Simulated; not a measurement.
Calculated coordination and 67Zn quadrupole coupling for TiZn2O4

Cell: an entry of the Crystallography Open Database (COD) whose atoms were relaxed with PBE, the cell held.

Space group P4_322 (No. 95); a = 5.9927, c = 8.4266 Å.

| site | Wyckoff | site symmetry | x | y | z |
| --- | --- | --- | --- | --- | --- |
| Ti | 4b | .2. | 0.5000 | 0.2385 | 0.0000 |
| Zn5 | 4a | .2. | 0.2447 | 0.0000 | 0.2500 |
| Zn9 | 4c | ..2 | 0.2529 | 0.2529 | 0.6250 |
| O13 | 8d | 1 | 0.2647 | 0.0241 | 0.9997 |
| O21 | 8d | 1 | 0.2657 | 0.4862 | 0.0175 |

One atom of each set is listed.

The numbers come from a DFT calculation (r2SCAN, plane waves and PAW, scalar-relativistic, 500 eV cutoff, Γ-centred 4×4×3 k-points, Fermi–Dirac smearing 0.02 eV).

Q(67Zn) = 122.0 mb.

Task: Rank these Zn sites by |C_Q|, smallest first.
A. Zn5: 6 O at 2.07–2.16 Å
B. Zn9: 4 O at 1.97 Å

Result: B (1.96 MHz, η = 0.46), A (4.27 MHz, η = 0.39).

Like point charges on the first shell alone (each adding as 1/d³) would give the same order.

With these PAW files V_zz is typically within 2 to 3 % of all-electron values, but misses above 10 % occur on Zn.

The run behind this (28 atoms in its input) took 3.6 min (wall time) on one thread of Arm Neoverse V1. The command was `dft run input.yaml --threads 1 --pin off --max-ram 3072MiB --backend cpu --events-out ev --progress --plain --runs-dir out`. The host was shared with other jobs. The program was a development build.
